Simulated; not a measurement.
# What DFT gives for NaLuS2

```yaml
crystal:
  lattice:
    - [3.90996, -0.00357, -0.07807]
    - [-1.95807, 3.41935, 0.05387]
    - [-0.13070, -2.24925, 6.72686]
  atoms:
    - { symbol: Lu, position: [0.53950, 0.03297, 0.51519] }
    - { symbol: Na, position: [0.97558, 0.97906, 0.99390] }
    - { symbol: S, position: [0.26332, 0.50373, 0.73112] }
    - { symbol: S, position: [0.74834, 0.52063, 0.27174] }
```

Single point with PBE, no spin polarisation. Cutoff 420 eV, PAW datasets, 5×6×3 (shifted by 0.5, 0, 0.5 steps) k mesh, methfessel-paxton filling (width 0.2889 eV).

**Charges.** Bader charges in e: Na +0.85, Lu +1.92, S -1.39. In the mean Lu gives up most and S takes most.
**Stress.** The pressure is -1.7 GPa (compression positive), so with the atoms held at these fractions the cell would first shrink; the forces are large, so a full relaxation may end otherwise. The principal stresses -3.4, -1.8, 0.1 GPa differ, so its shape would change too.
**Formation energy.** -1.79 eV an atom against the elements' usual phases (free molecules for gases, crystals otherwise, with no correction for O₂ or N₂), so it is bound against them; other compounds may still compete. Relaxing would lower it.
**Forces.** The largest is on Lu1: 1.23 eV/Å, components (-0.37, -0.15, -1.16). It makes 142° with the line to a nearest neighbour, S3 at 2.61 Å, pointing away from it.
**Electronic structure.** The gap on the k mesh is 2.33 eV; the mesh may miss the band edges, so the true gap of this level can be smaller.

Origin: a strained cell with displaced atoms, so it need not be a known compound. Caveats: an odd or shifted mesh can miss the band edges, so this level's true gap may be smaller; wide smearing.

Timing: the run behind this (4 atoms in its input) took 16 s on 2 threads (processor not recorded). The program was a development build.
